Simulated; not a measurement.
# ThSeO (PbFCl type): the equilibrium volume

At what volume is ThSeO (PbFCl type) free of pressure?

Program: an electronic-structure code. Level of theory: DFT PBE, scalar-relativistic, plane waves, PAW. These are calculated values, not measurements.

## (1) The structure to begin with

It takes space group P4/nmm (No. 129, tetragonal). The conventional cell has a = 4.148 Å, b = 4.148 Å, c = 7.312 Å, α = 90.00°, β = 90.00°, γ = 90.00°. Th (site symmetry 4mm) is surrounded by 4 O at 2.56 Å and 5 Se at 3.12 to 3.25 Å. Around O (site symmetry -4m2) lie 4 Th at 2.56 Å. Se (site symmetry 4mm) is surrounded by 5 Th at 3.12 to 3.25 Å.

As a file:

```
Th O Se
1.0
     4.14754    0.00000    0.00000
     0.00000    4.14754    0.00000
     0.00000    0.00000    7.31219
Th O Se
2 2 2
Direct
  0.50000 0.00000 0.20580
  0.00000 0.50000 0.79420
  0.00000 0.00000 0.00000
  0.50000 0.50000 0.00000
  0.50000 0.00000 0.64970
  0.00000 0.50000 0.35030
```

## (2) The first run (PBE, 4×4×4 mesh)

Input file input.yaml:

```yaml
crystal:
  lattice:
    - [4.1475419771, 0.0, 0.0]
    - [0.0, 4.1475419771, 0.0]
    - [0.0, 0.0, 7.3121871449]
  atoms:
    - { symbol: Th, position: [0.5, 0.0, 0.2058] }
    - { symbol: Th, position: [0.0, 0.5, 0.7942] }
    - { symbol: O, position: [0.0, 0.0, 0.0] }
    - { symbol: O, position: [0.5, 0.5, 0.0] }
    - { symbol: Se, position: [0.5, 0.0, 0.6497] }
    - { symbol: Se, position: [0.0, 0.5, 0.3503] }
basis:
  ecutwfc: 420
  ecutrho_ratio: 4
kpoints:
  mp_grid: { grid: [4, 4, 4] }
hamiltonian:
  xc: pbe
scf:
  occupations: { method: gaussian, width: 0.05 }
output:
  forces: true
  stress: true
  eigenvalues: true
```

Command:

```bash
$ dft run input.yaml --threads 8 --pin off --max-ram 12288MiB --backend cpu --events-out ev --progress --plain --runs-dir out
```

Output (excerpt; [...] marks lines left out):

```text
Warning: RAYON_NUM_THREADS=8 ignored (pool sized by the plan → 8); use --threads N
[...]
Pseudopotentials: kind: paw
Pseudopotential: Th, paw, valence charge 12, recommended cutoff 420 eV (normal), Th.paw
Pseudopotential: O, paw, valence charge 6, recommended cutoff 420 eV (normal), O.paw
Pseudopotential: Se, paw, valence charge 16, recommended cutoff 420 eV (normal), Se.paw
Functional definition: PBE
[...]
Crystal: 6 atoms, lattice volume = 125.785 Å³
Basis set: ecut = 420 eV, 2433 PW (Γ), exchange–correlation on 60×60×100 points (8 copies of the dense FFT grid, shifted against one another)
Bands: 41, of which v1, the nominal top of the filled ones, is band 34 counted from 1 (33 counted from 0)
Symmetry: 16 space group operations
[...]
SCF converged after 7 iterations
Free energy (F): -38551.996837 eV
[...]
E sigma→0 (E₀):  -38551.996837 eV
Fermi energy:    11.934271 eV
[...]
--- Forces (eV/Å), atoms counted from 1 ---
  atom   1  Th     0.00000000     0.00000000    -2.99561114
  atom   2  Th     0.00000000     0.00000000     2.99561114
  atom   3  O      0.00000000     0.00000000     0.00000000
  atom   4  O      0.00000000     0.00000000     0.00000000
  atom   5  Se     0.00000000     0.00000000    -0.70874623
  atom   6  Se     0.00000000     0.00000000     0.70874623
[...]
--- Stress (GPa, compression-positive) ---
       -9.543292       0.000000       0.000000
        0.000000      -9.543292       0.000000
        0.000000       0.000000     -12.281768
  P = ⅓ Tr σ = -10.4561 GPa (-104.561 kbar)
--- Band table (eV; the first three rows and the last of 18) ---
[...]
```

It took 1.1 s on 8 threads of Arm Neoverse V1, shared host; peak memory 0.62 GiB.

In short: volume 20.964 Å³/atom, pressure -10.46 GPa, mesh gap 0.61 eV.

## (3) Shape and atoms relaxed at this volume (PBE, 4×4×4 mesh)

input.yaml, as its differences from that of step 2:

```diff
@@ -25 +25,5 @@
   eigenvalues: true
+relax:
+  f_tol: 0.04
+  max_steps: 40
+  cell: { stress_tol: 0.4, fix: [volume] }
```

Command:

```bash
$ dft run input.yaml --threads 8 --pin off --max-ram 12288MiB --backend cpu --events-out ev --progress --plain --runs-dir out
```

Output:

```text
Warning: RAYON_NUM_THREADS=8 ignored (pool sized by the plan → 8); use --threads N
Engine: dft, aarch64-unknown-linux-gnu
[... 5 set-up lines as earlier in the session ...]
  parameter kappa = 0.804
  parameter beta = 0.06672455060314922
  exchange = pbe_x(kappa = kappa, mu = beta*pi^2/3)
  correlation = pbe_c(beta = beta)
Crystal: 6 atoms, lattice volume = 125.785 Å³
Basis set: ecut = 420 eV, 2433 PW (Γ), exchange–correlation on 60×60×100 points (8 copies of the dense FFT grid, shifted against one another)
Bands: 41, of which v1, the nominal top of the filled ones, is band 34 counted from 1 (33 counted from 0)
[... 1 set-up line as earlier in the session ...]
Space group: P4/nmm (ITA 129), of the structure as read, at distance tolerance 5.0e-5 Å
k-points: 18 of 64
Non-local potential: Th, projectors of the file, l = 0: 3, l = 1: 2, l = 2: 2, l = 3: 3
Non-local potential: O, projectors of the file, l = 0: 2, l = 1: 2, l = 2: 1
Non-local potential: Se, projectors of the file, l = 0: 2, l = 1: 2, l = 2: 3, l = 3: 1
PAW form: soft (Blöchl's): semilocal exchange-correlation on the pseudo side does not see the compensation charge
PAW one-centre angular grid: Th, 590 points (default); XC on 64 Gauss nodes
PAW one-centre angular grid: O, 110 points (default); XC on 64 Gauss nodes
PAW one-centre angular grid: Se, 590 points (default); XC on 64 Gauss nodes
Initial density: superposition of atomic densities (neutral atoms: chi_scale 0, normalization atom), corrected by the library's trained network
Initial wavefunctions: pseudopotential atomic-orbital guess
Functional: x = pbe(κ = 0.804, μ = 0.2195149727645171), c = pbe(β = 0.06672455060314922)
SCF iter   1: F=—  HF=-38551.979543 eV  |F-HF|=—  |Δ(HF+E_count)|=         —  Δρ=4.92e-3  dr2=9.21e-3  ethr=1.77e-3  ⟨swp⟩=5.1  Hψ=2775  notcnv=0
preconditioner: auto → Resta (q_TF=auto, 2.462 Å⁻¹)  ε∞=4.9  [insulator: Δε(μ)=0.621 eV  Ē_g=11.190 eV  σ=0.050 eV  W_gap=1.00  n_scr=36 (ndim 8)  ℏωp=22.0 eV  f_vac=0.000  D(μ)=0.00/eV (n_scr^D=0)  ε∞_Penn≈4.9]
SCF iter   2: F=—  HF=-38551.990947 eV  |F-HF|=—  |Δ(HF+E_count)|=   1.14e-2  Δρ=2.81e-3  dr2=2.68e-3  ethr=1.36e-5  ⟨swp⟩=2.3  Hψ=1334  notcnv=0  defer=4
SCF iter   3: F=—  HF=-38551.996965 eV  |F-HF|=—  |Δ(HF+E_count)|=   6.02e-3  Δρ=7.98e-4  dr2=7.35e-4  ethr=3.95e-6  ⟨swp⟩=2.0  Hψ=1098  notcnv=0  defer=4
SCF iter   4: F=—  HF=-38551.996871 eV  |F-HF|=—  |Δ(HF+E_count)|=   9.35e-5  Δρ=1.71e-4  dr2=2.38e-5  ethr=1.08e-6  ⟨swp⟩=2.0  Hψ=983  notcnv=0  defer=4
SCF iter   5: F=—  HF=-38551.996835 eV  |F-HF|=—  |Δ(HF+E_count)|=   3.63e-5  Δρ=4.69e-5  dr2=1.82e-6  ethr=3.50e-8  ⟨swp⟩=2.4  Hψ=1225  notcnv=0  defer=7
SCF iter   6: F=—  HF=-38551.996837 eV  |F-HF|=—  |Δ(HF+E_count)|=   1.82e-6  Δρ=1.58e-5  dr2=1.94e-7  ethr=2.67e-9  ⟨swp⟩=2.0  Hψ=1311  notcnv=0  defer=7
SCF iter   7: F=-38551.996837 eV  HF=-38551.996837 eV  |F-HF|=4.58e-9  |Δ(HF+E_count)|=   3.27e-7  Δρ=3.31e-6  dr2=1.24e-8  ethr=1.47e-10  ⟨swp⟩=10.4  Hψ=3159  notcnv=0
SCF 1 converged in 7 iterations: F = -38551.996837 eV  dr2 = 1.24e-8
relax step   1: F+E_penalty+E_count = -38551.99683713 eV  Δ(F+E_penalty+E_count) = +0.000e0 eV  max|allowed force component| = 2.996e0 eV/Å  Δτ_max = 0.0000 Å  P = -10.456 GPa  Ω = 125.785 Å³  fix = [volume]  reactions: volume -10.456 GPa  (7 SCF iters, dr2 threshold 1.00e-7 eV, accepted)
[... from here on, the SCF cycles and remarks between the steps are left out ...]
relax step   2: F+E_penalty+E_count = -38552.58463649 eV  Δ(F+E_penalty+E_count) = -5.878e-1 eV  max|allowed force component| = 2.183e-1 eV/Å  Δτ_max = 0.1950 Å  P = -7.644 GPa  Ω = 125.785 Å³  energy of the carried Pulay correction = -1.018e-16 eV  fix = [volume]  reactions: volume -7.644 GPa  (8 SCF iters, dr2 threshold 6.00e-7 eV, accepted)
relax step   3: F+E_penalty+E_count = -38552.60341298 eV  Δ(F+E_penalty+E_count) = -1.878e-2 eV  max|allowed force component| = 8.326e-2 eV/Å  Δτ_max = 0.0094 Å  P = -7.672 GPa  Ω = 125.785 Å³  energy of the carried Pulay correction = -2.545e-17 eV  fix = [volume]  reactions: volume -7.672 GPa  (5 SCF iters, dr2 threshold 6.00e-7 eV, accepted)
relax step   4: F+E_penalty+E_count = -38552.61723545 eV  Δ(F+E_penalty+E_count) = -1.382e-2 eV  max|allowed force component| = 9.528e-2 eV/Å  Δτ_max = 0.0151 Å  P = -7.099 GPa  Ω = 125.785 Å³  energy of the carried Pulay correction = -7.635e-17 eV  fix = [volume]  reactions: volume -7.099 GPa  (6 SCF iters, dr2 threshold 6.00e-7 eV, accepted)
relax step   5: F+E_penalty+E_count = -38552.62269605 eV  Δ(F+E_penalty+E_count) = -5.461e-3 eV  max|allowed force component| = 4.831e-2 eV/Å  Δτ_max = 0.0265 Å  P = -6.286 GPa  Ω = 125.785 Å³  energy of the carried Pulay correction = +4.072e-16 eV  fix = [volume]  reactions: volume -6.286 GPa  (6 SCF iters, dr2 threshold 5.67e-7 eV, accepted)
relax step   6: F+E_penalty+E_count = -38552.62355254 eV  Δ(F+E_penalty+E_count) = -8.565e-4 eV  max|allowed force component| = 1.710e-2 eV/Å  Δτ_max = 0.0092 Å  P = -5.883 GPa  Ω = 125.785 Å³  energy of the carried Pulay correction = +1.120e-15 eV  fix = [volume]  reactions: volume -5.883 GPa  (7 SCF iters, dr2 threshold 1.46e-7 eV, accepted)
relax step   7: F+E_penalty+E_count = -38552.62622103 eV  Δ(F+E_penalty+E_count) = -2.668e-3 eV  max|allowed force component| = 1.726e-2 eV/Å  Δτ_max = 0.0000 Å  P = -5.858 GPa  Ω = 125.785 Å³  fix = [volume]  reactions: volume -5.858 GPa  stress off target by 1.39e-1 GPa on what of the cell is left free  SCF on the basis re-selected at this cell (its energy is not comparable with the rows above)  (5 SCF iters)
basis re-selected at this cell: Δ(F+E_penalty+E_count) = -2.668e-3 eV, ΔP = +0.025 GPa vs the last step (what re-selecting the basis moved, of the pressure what is left beyond the Pulay correction that the steps carried, after the strain that the cell walked since its last selection, with what the two solves' SCF thresholds leave and, on support functions, any second-order correction that the steps lacked; it is no measure of the basis error at this ecutwfc). The dense FFT grid was sized anew with the basis: this SCF ran on 30×30×54 points, the steps before it on 30×30×50, so part of this shift can come from that change (see relax.cell in the input reference). This SCF's stress stands 1.39e-1 GPa from its target on what of the cell is left free (relax.cell.stress_tol is 4.00e-1 GPa) and its largest allowed force component is 1.73e-2 eV/Å (relax.f_tol is 4.00e-2 eV/Å): within both
SCF converged after 5 iterations
Free energy (F): -38552.626221 eV
Harris-Foulkes:  -38552.626221 eV  (|F-HF|=7.20e-10)
Internal energy: -38552.626221 eV  (E = F + TS)
E sigma→0 (E₀):  -38552.626221 eV
Fermi energy:    12.135524 eV
--- Per-component energies (eV) ---
  E_band       = -686.324749
  E_kinetic    = 1036.969938
  E_local      = -6076.309196  (includes V_loc(G=0)·N_el)
  E_nonlocal   = -780.391755
  E_hartree    = 2800.024455
  E_xc         = -1135.083646
  E_vxc        = -741.242591  (∫ρ·V_xc dr)
  E_paw        = -28234.971097  (= ΣΔE_a)
  E_vpaw       = 274.595059  (= ΣTr[D̂ρ^β])
  E_aug_tail   = 0.003773  (compensation charges beyond the density's cutoff)
  E_ewald      = -6162.868694
  E_smearing   = -0.000000  (= −TS)
  E_closure    = 0.000000  (closes the sum)
  Σ components = -38552.626221   (vs F -38552.626221, Δ=0.00e0)
--- Forces (eV/Å), atoms counted from 1 ---
  atom   1  Th     0.00000000     0.00000000     0.00160799
  atom   2  Th     0.00000000     0.00000000    -0.00160799
  atom   3  O      0.00000000     0.00000000    -0.00000000
  atom   4  O      0.00000000     0.00000000     0.00000000
  atom   5  Se     0.00000000     0.00000000     0.01725969
  atom   6  Se     0.00000000     0.00000000    -0.01725969
  max |Σ_I F_I| component: 0.00e0 eV/Å
--- Stress (GPa, compression-positive) ---
       -5.927383      -0.000000       0.000000
       -0.000000      -5.927383       0.000000
        0.000000       0.000000      -5.718448
  P = ⅓ Tr σ = -5.8577 GPa (-58.577 kbar)
--- Band table (eV; the first three rows and the last of 18) ---
  k-point 0: bands = ["-34.6300", "-34.6295", "-34.6261", "-34.6259", "-34.6154", "-34.6154", "-34.6149", "-34.6149", "-34.6117", "-34.6114", "-27.5978", "-27.5304", "-8.4522", "-6.6250", "-5.5728", "-5.5728", "-5.3548", "-5.2270", "-5.2270", "-3.9092", "-0.1825", "0.2518", "6.5071", "6.6569", "6.7328", "6.7328", "8.0891", "8.0891", "8.8401", "10.2347", "10.2347", "11.5650", "11.5650", "11.6050", "12.6661", "13.4263", "13.9542", "14.1764", "14.2828", "14.2828", "14.4208"]
[... 3 lines left out ...]
--- Relaxed structure (6 steps of the walk, 6 accepted, 1 SCFs on fresh bases) ---
  F+E_penalty+E_count = -38552.62622103 eV   max|allowed force component| = 1.726e-2 eV/Å   (the final SCF, on the basis selected at the relaxed cell)
  cell:  # Å, volume = 125.7850 Å³
    - [4.068597862916528, 3.985611760658047e-34, 0.0]
    - [3.985611760658047e-34, 4.068597862916528, 0.0]
    - [0.0, 0.0, 7.598700811906651]
  atoms:
    - { symbol: Th, position: [0.49999999999999994, -4.232398145504386e-37, 0.17733956662838338] }
    - { symbol: Th, position: [1.0339144041160622e-35, 0.49999999999999994, 0.8226604333716163] }
    - { symbol: O, position: [-2.9022158712029837e-36, -4.232398145504351e-37, -6.326327783470245e-19] }
    - { symbol: O, position: [0.49999999999999994, 0.49999999999999994, -6.326327783470244e-19] }
    - { symbol: Se, position: [0.49999999999999994, -4.232398145504386e-37, 0.6491704472556385] }
    - { symbol: Se, position: [-6.16720872630634e-36, 0.49999999999999994, 0.35082955274436134] }
```

It took 8.8 s on 8 threads of Arm Neoverse V1, shared host; peak memory 0.66 GiB.

How the relaxation went:

```csv
step,energy from step 1 (meV/atom),largest force component (eV/Å),pressure (GPa),volume (Å³/atom)
1,0.0,2.996,-10.46,20.964
2,-98.0,0.218,-7.64,20.964
3,-101.1,0.083,-7.67,20.964
4,-103.4,0.095,-7.10,20.964
5,-104.3,0.048,-6.29,20.964
6,-104.5,0.017,-5.88,20.964
7,-104.9,0.017,-5.86,20.964
```

Step 1 is the start. Step 7 repeats the geometry before it on a plane-wave basis chosen anew for the final cell, which shifts the energy by -0.4 meV/atom. The run keeps the 16 symmetry operations that it found, so it can't reach a distortion that breaks them.

In short: volume 20.964 Å³/atom, pressure -5.86 GPa, mesh gap 1.06 eV.

(Continued in part 2 of 3.)
